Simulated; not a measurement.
Consider a crystal of GaTe3S in space group Pmmm (No. 47), with Ga on 1h; Te on 1b and 2r; S on 1d.

Method: DFT PBE, scalar-relativistic, plane waves, PAW. Cutoff 420 eV, Γ-centred mesh, Gaussian smearing, no spin polarisation.

The zero of energy is the elements' standard structures at the same level; no fitted shifts are applied.

Problem. Predict the relaxed structure.

Solution.

Space group Pmmm (No. 47). a = 3.748 Å, b = 4.587 Å, c = 7.714 Å, α = 90.00°, β = 90.00°, γ = 90.00°
```
atom  site  symmetry       x       y       z
  Ga    1h       mmm  0.5000  0.5000  0.5000
  Te    1b       mmm  0.5000  0.0000  0.0000
  Te    2r       mm2  0.0000  0.5000  0.7917
   S    1d       mmm  0.5000  0.0000  0.5000
```

Ga has 2 S at 2.29 Å and 4 Te at 2.93 Å; Te on a site of symmetry mmm is surrounded by 8 Te at 3.37 Å, 2 Te at 3.75 Å and 2 S at 3.86 Å; around Te on a site of symmetry mm2 lie 2 Ga at 2.93 Å, 5 Te at 3.21–3.37 Å, 4 S at 3.72 Å and 2 Te at 3.75 Å; S is surrounded by 2 Ga at 2.29 Å, 10 Te at 3.72–3.86 Å and 2 S at 3.75 Å. Another local minimum with the same sites may exist.

Problem. Where does its energy lie, and is it a metal?

Solution. The formation energy is +0.22 eV/atom and the gap on the 10×8×6 mesh of the 5-atom cell is 0 eV (a metal). It can't be a ground state, since the elements alone are lower.

The last run used Gaussian smearing of 0.10 eV. Spin–orbit coupling, which can matter for Te, is left out. An odd number of electrons in the primitive cell allows no gap without spin; a larger cell or a magnetic state could open one. The cell is a metal run without spin; a magnetic state may lie lower. The reference forms of S and Te are held partly by dispersion forces, which this level lacks. A structure relaxed within its symmetry needn't be a true minimum. Another cell of GaTe3S relaxed alike, in P4mm, lies 79 meV/atom lower, so this cell isn't the stable form at this level.

Wall times with 5 atoms in the input, where recorded: PBE single point, 22 s; PBE cell relaxation (5 runs), 4.9 to 11 min each. They ran on one thread of Intel Xeon at 2.5 GHz (Skylake/Cascade Lake). Launch command: `dft run input.yaml --threads 1 --pin off --max-ram 2560MiB --backend cpu --events-out ev --progress --plain --runs-dir out`. This isn't a like-for-like benchmark. The hosts were shared with other jobs. The program was a development build.
